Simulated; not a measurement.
Computed with an electronic-structure code, DFT PBE, scalar-relativistic, plane waves, PAW. Settings: cutoff 420 eV, Γ-centred meshes spaced at most about 0.3 Å⁻¹, and about 0.25 Å⁻¹ or finer for metals (2π included), Gaussian smearing. No spin polarisation.

These are static total energies at zero pressure.

Two forms of AlAs₃ were relaxed alike.

A.

Space group Fm-3m (No. 225). a = 6.671 Å, b = 6.671 Å, c = 6.671 Å, α = 90.00°, β = 90.00°, γ = 90.00°
```json
{"atom": "Al", "site": "4a", "symmetry": "m-3m", "x": "0.0000", "y": "0.0000", "z": "0.0000"}
{"atom": "As", "site": "4b", "symmetry": "m-3m", "x": "0.5000", "y": "0.0000", "z": "0.0000"}
{"atom": "As", "site": "8c", "symmetry": "-43m", "x": "0.2500", "y": "0.2500", "z": "0.7500"}
```

B.

Space group Aem2 (No. 39). a = 5.690 Å, b = 7.558 Å, c = 7.638 Å, α = 90.00°, β = 90.00°, γ = 90.00°
| atom | site | symmetry | x | y | z |
| --- | --- | --- | --- | --- | --- |
| Al | 4c | .m. | 0.2212 | 0.2500 | 0.8164 |
| As | 8d | 1 | 0.7164 | 0.4926 | 0.0520 |
| As | 4c | .m. | 0.7655 | 0.2500 | 0.8299 |

Question: Which is lower in energy, and by how much?

Answer: B is lower, by 0.39 eV/atom. A has the BiF3 (D0_3) type, space group Fm-3m (No. 225), 18.6 Å³/atom and no gap on its mesh; B has space group Aem2 (No. 39), 20.5 Å³/atom and no gap. Counting As atoms around Al (those within 1.25 times the shortest such distance or 1.15 times the sum of covalent radii, 1.27 where that leaves under three; a plus sign parts nearer from farther groups; the shortest distance is added where it exceeds 1.18 times the sum of covalent radii), A has Al 8+6 from 2.9 Å and B has Al 5+1. B holds As–As chains (shortest 2.47 Å); in A the shortest As–As distance is 2.89 Å, near bonding range too. The lower one is the more open, so pressure narrows the difference. In A, Al has 8 As at 2.89 Å and 6 As at 3.34 Å; around As on a site of symmetry m-3m lie 8 As at 2.89 Å and 6 Al at 3.34 Å; As on a site of symmetry -43m is surrounded by 4 Al at 2.89 Å, 4 As at 2.89 Å and 6 As at 3.34 Å. In B, Al is surrounded by 5 As at 2.60–2.75 Å and 1 As at 3.10 Å; As on a site of symmetry 1 has 2 As at 2.47–2.51 Å, 2 Al at 2.67–2.75 Å, 1 As at 2.89 Å and 1 As at 3.23 Å; As on a site of symmetry m has 2 As at 2.51 Å, 1 Al at 2.60 Å, 2 As at 2.89 Å and 1 Al at 3.10 Å. Origin: A, invented; B, invented, then shaken at random and relaxed again.

Cells relaxed within their symmetry can be saddle points.
